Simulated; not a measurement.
The cell is an ordered 6-atom cell of AlB₂As₃ on the zincblende lattice (Imm2); cell and atoms were relaxed with r2SCAN. Space group Imm2 (No. 44), orthorhombic; a = 3.559 Å, b = 10.788 Å, c = 5.157 Å in the conventional setting, 16.50 Å³ an atom. B has 4 As at 2.09–2.14 Å; As has 3 B at 2.09–2.14 Å and 1 Al at 2.44 Å; Al has 4 As at 2.38–2.44 Å; As has 2 B at 2.10 Å and 2 Al at 2.38 Å.

```xyz
6
Lattice="-1.7794 5.3941 2.5783 1.7794 -5.3941 2.5783 1.7794 5.3941 -2.5783" Properties=species:S:1:pos:R:3 pbc="T T T"
B     1.7794    1.8508    2.5930
As    0.0000    1.9888    1.4161
B     0.0000    3.5433    0.0146
As    1.7794    3.4053   -1.1623
Al    0.0000    0.0000    0.0026
As    0.0000    5.3941    1.0035
```

The questions ask for values computed with an electronic-structure code on this geometry. All values are calculated for a non-magnetic cell, which may be hypothetical.

Task: What gap does PBE give, and where are the band edges?

Result: With PBE the valence top lies at Γ and the conduction bottom at T, 0.53 eV higher; the smallest vertical gap, at X, is 0.84 eV.

Task: Estimate the gap with PBE+SOC on 8×8×8.

Result: PBE+SOC gives an indirect gap of 0.51 eV, from Γ to T; the least direct gap is 0.85 eV at X. The gap differs by -0.02 eV from PBE's.

Task: What does r2SCAN give for the gap (8×8×8 mesh)?

Result: With r2SCAN the valence top lies at Γ and the conduction bottom at T, 0.82 eV higher; the smallest vertical gap, at X, is 1.17 eV. The gap differs by +0.29 eV from PBE's.

Task: How does the gap change from PBE to HSE06 (6×6×6)?

Result: The HSE06 gap is indirect, 1.15 eV (Γ to T), below the direct gap of 1.53 eV at X. The gap differs by +0.62 eV from PBE's.

Task: How does the gap change from PBE to PBE0 (6×6×6)?

Result: PBE0 gives an indirect gap of 1.81 eV, from Γ to T; the least direct gap is 2.20 eV at X. The gap differs by +1.28 eV from PBE's.

Task: Roughly how does the cost of the PBE+SOC run (8×8×8) compare with r2SCAN's (8×8×8)?

Result: About 3 times as much (5 core-minutes against 90 core-seconds, on 4 threads of AMD EPYC (Zen 3), on a shared host).

Only the levels marked +SOC include spin-orbit coupling.
